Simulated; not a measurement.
Input

```yaml
crystal:
  lattice:
    - [0.0, 2.514509054, 2.514509054]
    - [2.514509054, 0.0, 2.514509054]
    - [2.514509054, 2.514509054, 0.0]
  atoms:
    - { symbol: Fe, position: [0.125, 0.125, 0.125], spin: 2.5 }
    - { symbol: Fe, position: [0.875, 0.875, 0.875], spin: -2.5 }
hamiltonian:
  xc: lda
  pseudopotentials:
    kind: paw
    paw:
      Fe: "pseudopotentials/Fe.paw"
basis:
  ecutwfc: 420
  fft_grid_basis: typed
kpoints:
  mp_grid: { grid: [11, 11, 11], shift: [0, 0, 0] }
magnetization:
  spin_polarized: true
scf:
  occupations: { method: fermi_dirac, width: 0.05 }
relax:
  max_steps: 60
  f_tol: 0.01
  cell: {}
output:
  write_density: true
  write_potential: true
  elf: true
  volumetric_format: npy
```

Terminal output

```
Warning: the record states the generating functional pbe (its physics header spells it `PBE`), which answers neither for hamiltonian.xc's functional nor for the lda family's — results may be inconsistent (PPs are generated against a specific XC)
Engine: dft, aarch64-unknown-linux-gnu
Pseudopotentials: kind: paw
Pseudopotential: Fe, paw, valence charge 16, recommended cutoff 420 eV (normal) 
Functional definition: SPW92
  exchange = slater_x
  correlation = pw_c
Crystal: 2 atoms, lattice volume = 31.797 Å³
Basis set: ecut = 420 eV, 609 PW (Γ)
Bands: 23, of which v1, the nominal top of the filled ones, is band 16 counted from 1 (15 counted from 0)
Symmetry: 24 space group operations
Space group: F-43m (ITA 216), of the structure as read, at distance tolerance 3.2e-5 Å
Magnetic group: BNS 227.130 (UNI 1632), of the structure as read, at distance tolerance 3.2e-5 Å
k-points: 56 of 1331 (time reversal used)
Non-local potential: Fe, projectors of the file, l = 0: 3, l = 1: 2, l = 2: 3, l = 3: 1
PAW form: soft (Blöchl's): semilocal exchange-correlation on the pseudo side does not see the compensation charge
PAW frozen core: Fe, regenerated for the run's functional, and the local potential with it (the file was generated under x = pbe(κ = 0.804, μ = 0.2195149727645171), c = pbe(β = 0.06672455060314922))
PAW one-centre angular grid: Fe, 590 points (default); XC on 64 Gauss nodes
Initial density: superposition of atomic densities (chi_scale 0.1, normalization cell)
Starting moments: Σ|m| = 5 μB on 2 of 2 sites
Starting magnetic order: antiferromagnet; an inversion exchanges its spin sublattices: spin-degenerate at every k-point
Initial wavefunctions: pseudopotential atomic-orbital guess
Functional: x = slater, c = lda
SCF iter   1: F=—  HF=-8835.196870 eV  |F-HF|=—  |Δ(HF+E_count)|=         —  Δρ=5.05e-2 (↑5.05e-2 ↓5.05e-2)  dr2=1.19e0  dr2_m=2.01e-1  M=-0.000 μB ∫|m|=4.200 μB  β_m=0.30  ethr=3.10e-3  ⟨swp⟩=5.5  Hψ=10176  notcnv=0
Mixer restart at iter 1: flushing history
spin=Collinear: Kerker preconditioning applied to the charge; magnetization (m = ρ↑ − ρ↓) channel mixes plain (no charge-response kernel on spin).
SCF iter   2: F=—  HF=-8835.068922 eV  |F-HF|=—  |Δ(HF+E_count)|=   1.28e-1  Δρ=2.87e-2 (↑2.87e-2 ↓2.87e-2)  dr2=2.34e-1  dr2_m=1.55e-1  M=-0.000 μB ∫|m|=4.073 μB  β_m=0.42  ethr=3.10e-3  ⟨swp⟩=2.0  Hψ=4146  notcnv=0  defer=26
SCF iter   3: F=—  HF=-8836.977628 eV  |F-HF|=—  |Δ(HF+E_count)|=         —  Δρ=1.32e-1 (↑1.32e-1 ↓1.32e-1)  dr2=2.13e-1  dr2_m=5.00e0  M=-0.000 μB ∫|m|=1.696 μB  β_m=0.42  ethr=7.31e-4  ⟨swp⟩=2.0  Hψ=3254  notcnv=0  defer=26
Mixer restart at iter 3: flushing history
...
basis re-selected at this cell: Δ(F+E_penalty+E_count) = +3.282e-3 eV, ΔP = -0.024 GPa vs the last step (what re-selecting the basis moved, of the pressure what is left beyond the Pulay correction that the steps carried, after the strain that the cell walked since its last selection, with what the two solves' SCF thresholds leave and, on support functions, any second-order correction that the steps lacked; it is no measure of the basis error at this ecutwfc). This SCF's stress stands 2.77e-2 GPa from its target on what of the cell is left free (relax.cell.stress_tol is 5.00e-2 GPa) and its largest allowed force component is 3.70e-16 eV/Å (relax.f_tol is 1.00e-2 eV/Å): within both
SCF converged after 11 iterations
Magnetization: 0.0000 μB (16.0000 up, 16.0000 down)
Absolute magnetization: 0.0000 μB (∫|ρ↑−ρ↓|, with the PAW one-centre terms)
Spin contamination: 0.0000 ħ² per cell (⟨S²⟩ above its minimum at these occupations)
Per-site moments (μB) at R_I (Å): [(-1.310044051630764e-11, 0.8492227377074384), (1.9611168324501768e-11, 0.8492227377074384)]
Free energy (F): -8837.574563 eV
Harris-Foulkes:  -8837.574563 eV  (|F-HF|=1.09e-11)
Internal energy: -8837.554656 eV  (E = F + TS)
E sigma→0 (E₀):  -8837.564609 eV
Entropy (-TS):   -0.019907 eV (-9.953 meV/atom)
Fermi energy:    14.571883 eV
--- Per-component energies (eV) ---
  E_band       = -549.138815
  E_kinetic    = 717.611263
  E_local      = -5143.989587  (includes V_loc(G=0)·N_el)
  E_nonlocal   = 442.209286
  E_hartree    = 2171.761427
  E_xc         = -235.544322
  E_vxc        = -304.859111  (∫ρ·V_xc dr)
  E_paw        = -2613.782676  (= ΣΔE_a)
  E_vpaw       = -603.634935  (= ΣTr[D̂ρ^β])
  E_aug_tail   = 0.001406  (compensation charges beyond the density's cutoff)
  E_ewald      = -4176.624523
  E_core_change = 0.803071  (= ΣΔE_core)
  E_smearing   = -0.019907  (= −TS)
  E_closure    = 0.000000  (closes the sum)
  Σ components = -8837.574563   (vs F -8837.574563, Δ=0.00e0)
--- Forces (eV/Å), atoms counted from 1 ---
  atom   1  Fe     0.00000000    -0.00000000    -0.00000000
  atom   2  Fe    -0.00000000     0.00000000     0.00000000
  max |Σ_I F_I| component: 3.70e-17 eV/Å
--- Stress (GPa, compression-positive) ---
       -0.027740       0.000000       0.000000
        0.000000      -0.027740       0.000000
        0.000000       0.000000      -0.027740
  P = ⅓ Tr σ = -0.0277 GPa (-0.277 kbar)
--- Band table (eV; the first three rows and the last of 112) ---
  k-point 0 ↑: bands = ["-71.9098", "-71.3937", "-38.5191", "-38.5191", "-38.5191", "-37.7792", "-37.7792", "-37.7792", "7.5420", "11.5044", "11.5044", "11.9155", "11.9155", "11.9155", "14.1319", "14.1319", "14.1319", "15.9755", "15.9755", "29.5942", "29.5942", "29.5942", "29.8351"]
  k-point 1 ↑: bands = ["-71.9017", "-71.4012", "-38.5267", "-38.5267", "-38.5188", "-37.7810", "-37.7716", "-37.7716", "7.7225", "11.4166", "11.4166", "11.9255", "12.0521", "12.0521", "14.0272", "14.1176", "14.1176", "15.9740", "15.9740", "26.8211", "28.5847", "28.5847", "29.9390"]
  k-point 2 ↑: bands = ["-71.8787", "-71.4227", "-38.5463", "-38.5463", "-38.5183", "-37.7858", "-37.7520", "-37.7520", "8.2467", "11.3230", "11.3230", "11.9711", "12.2465", "12.2465", "13.7345", "14.1230", "14.1230", "15.9600", "15.9600", "23.9556", "27.6399", "27.6399", "29.0990"]
  k-point 55 ↓: bands = ["-71.6712", "-71.6231", "-38.7041", "-38.6837", "-38.2088", "-38.1031", "-37.6190", "-37.6021", "10.5546", "10.6828", "12.2332", "12.4641", "12.8331", "13.1506", "13.3935", "13.5910", "16.1533", "16.1921", "17.3697", "18.0518", "18.2915", "19.6969", "29.6515"]
--- Relaxed structure (5 steps of the walk, 5 accepted, 1 SCFs on fresh bases) ---
  F+E_penalty+E_count = -8837.57456287 eV   max|allowed force component| = 3.701e-16 eV/Å   (the final SCF, on the basis selected at the relaxed cell)
  cell:  # Å, volume = 26.8677 Å³
    - [6.726426268878634e-33, 2.377207157417409, 2.377207157417409]
    - [2.377207157417409, -1.4266774122471672e-32, 2.377207157417409]
    - [2.377207157417409, 2.377207157417409, -1.008856904865611e-32]
  atoms:
    - { symbol: Fe, position: [0.125, 0.125, 0.125] }
    - { symbol: Fe, position: [0.8749999999999998, 0.8749999999999998, 0.8749999999999998] }
```

Cost: the run behind this (2 atoms in its input) took 29 s (wall time) on 2 threads (processor not recorded). The program was a development build.
